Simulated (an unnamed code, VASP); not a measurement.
WC: VASP beside the unnamed code

```
CELL_PARAMETERS angstrom
3.12487 0.00000 0.00000
-1.56243 2.70622 0.00000
0.00000 0.00000 5.99549
ATOMIC_POSITIONS crystal
W 0.33333 0.66667 0.02548
W 0.66667 0.33333 0.52548
C 0.33333 0.66667 0.35662
C 0.66667 0.33333 0.85662
```

Alike in both runs: functional PBE; k mesh 18 × 18 × 8; occupations gaussian, width 0.1 eV; no spin polarisation.

The unnamed code relaxed the structure, and its values are those at the end. VASP's run is a single point on that final structure, the one shown.

```csv
,VASP,unnamed code
version,VASP 6.6.1,unnamed code
potentials or method,"VASP PAW PBE potentials, release 64 (W_sv, C)","scalar-relativistic, plane waves, PAW"
plane-wave cutoff (eV),520,420
valence electrons in the cell,36,36
```

|  | VASP | unnamed code | unnamed code less VASP |
| --- | --- | --- | --- |
| gap on the k mesh at the Fermi level (eV) | none | none | - |
| pressure (GPa) | 0.7 | 0.0 | -0.72 |
| rms of the force components (eV/Å) | 0.003 | 0.000 | -0.0033 |

A gap of «none» marks a metal or a gap that the smearing closes. The functional is the same, so the differences come from potentials, cutoffs and numerics.

Spin-orbit coupling is left out, which matters for the levels of W.

Run times:

- unnamed code: 276 s of wall time on 1 thread (processor not recorded), started by `dft run input.yaml --threads 1 --pin off --max-ram 2560MiB --backend cpu --events-out ev --progress --plain --runs-dir out`.

Each run was timed once on a host shared with other jobs, which can slow it. The unnamed code's time covers its whole relaxation, of 7 steps. The unnamed code was a development build.
